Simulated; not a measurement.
The calculation used an electronic-structure code, DFT PBE, scalar-relativistic, plane waves, PAW. All cells share a 420 eV cutoff and Γ-centred k meshes spaced at most about 0.3 Å⁻¹ (about 0.25 or finer for metals, 2π included). No spin polarisation.

These are static total energies at zero pressure.

Question: Order these relaxed structures of Ge2Sb2Se by energy, lowest first, with the energy over the lowest of them.
A.

Space group I4/mmm (No. 139). a = 5.462 Å, b = 5.462 Å, c = 8.793 Å, α = 90.00°, β = 90.00°, γ = 90.00°
```json
{"atom": "Ge", "site": "4d", "symmetry": "-4m2", "x": "0.0000", "y": "0.5000", "z": "0.2500"}
{"atom": "Sb", "site": "4e", "symmetry": "4mm", "x": "0.0000", "y": "0.0000", "z": "0.3329"}
{"atom": "Se", "site": "2a", "symmetry": "4/mmm", "x": "0.0000", "y": "0.0000", "z": "0.0000"}
```

B.

Space group Cmmm (No. 65). a = 3.786 Å, b = 18.866 Å, c = 3.388 Å, α = 90.00°, β = 90.00°, γ = 90.00°
```json
{"atom": "Ge", "site": "4j", "symmetry": "m2m", "x": "0.0000", "y": "0.4206", "z": "0.5000"}
{"atom": "Sb", "site": "4i", "symmetry": "m2m", "x": "0.0000", "y": "0.1899", "z": "0.0000"}
{"atom": "Se", "site": "2a", "symmetry": "mmm", "x": "0.0000", "y": "0.0000", "z": "0.0000"}
```

C.

Space group P4/mmm (No. 123). a = 4.113 Å, b = 4.113 Å, c = 8.467 Å, α = 90.00°, β = 90.00°, γ = 90.00°
| atom | site | symmetry | x | y | z |
| --- | --- | --- | --- | --- | --- |
| Ge | 2h | 4mm | 0.5000 | 0.5000 | 0.2135 |
| Sb | 2g | 4mm | 0.0000 | 0.0000 | 0.8336 |
| Se | 1d | 4/mmm | 0.5000 | 0.5000 | 0.5000 |

Answer: C (0 meV/atom), B (56 meV/atom), A (72 meV/atom). Counting Ge or Sb atoms around Se (for each partner element, those within 1.25 times its shortest distance or 1.15 times the sum of covalent radii, where it is the nearest in units of that sum or under 1.3; the shortest distance is added where it exceeds 1.18 times the sum of covalent radii): C has Se 2; B has Se 8 from 2.9 Å; A has Se 2. C holds Sb–Sb pairs (shortest 2.82 Å); B holds Sb–Sb chains (shortest 2.96 Å); A holds Sb–Sb pairs (shortest 2.94 Å). All come from invented guesses. The lowest form computed isn't among them: it has space group P-3m1 (No. 164), 24.8 Å³/atom and lies 66 meV/atom below the best shown. Even the lowest of the cells shown lies +0.16 eV/atom against the elements.

For metals, differences of a few meV/atom aren't resolved. Spin–orbit coupling, which can matter for Sb, is left out. Cells relaxed within their symmetry can be saddle points. Some candidate types were left out of the draw beforehand, so a known form may be missing.
